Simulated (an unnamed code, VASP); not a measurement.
One calculation of PtSe2, two programs

```
Pt Se
1.0
     6.06575    0.00000    0.00000
     0.00000    6.06575    0.00000
     0.00000    0.00000    6.06575
Pt Se
4 8
Direct
  0.00000 0.00000 0.00000
  0.50000 0.00000 0.50000
  0.50000 0.50000 0.00000
  0.00000 0.50000 0.50000
  0.38989 0.38989 0.38989
  0.11011 0.61011 0.88989
  0.88989 0.11011 0.61011
  0.61011 0.88989 0.11011
  0.61011 0.61011 0.61011
  0.88989 0.38989 0.11011
  0.11011 0.88989 0.38989
  0.38989 0.11011 0.88989
```

The cell was built by a generator and needn't be a form met in nature.

Alike in both runs: task single point; functional LDA; k mesh 6 × 6 × 6; no spin polarisation.

|  | VASP | unnamed code |
| --- | --- | --- |
| version | VASP 6.6.1 | unnamed code |
| potentials or method | VASP PAW LDA potentials, release 64 (Pt, Se) | PAW plane waves |
| plane-wave cutoff (eV) | 520 | 420 |
| occupations | methfessel-paxton of order 1, width 0.0582 eV | cold, width 0.0582 eV |
| valence electrons in the cell | 88 | 200 |

The unnamed code gave:

| Property | Result |
| --- | --- |
| pressure (GPa) | 6.2 |
| rms of the force components (eV/Å) | 0.646 |

What did VASP give for the same quantities?

Pressure (GPa): 6.7; rms of the force components (eV/Å): 0.652.

Atom by atom the forces differ by 0.006 eV/Å (rms over components). The two sets of potentials don't hold the same shells in valence.

Caveats: forces of over 1 eV/Å show positions far from the minimum, so gaps and moduli don't describe the material at rest. Spin-orbit coupling is left out, which matters for the levels of Pt.
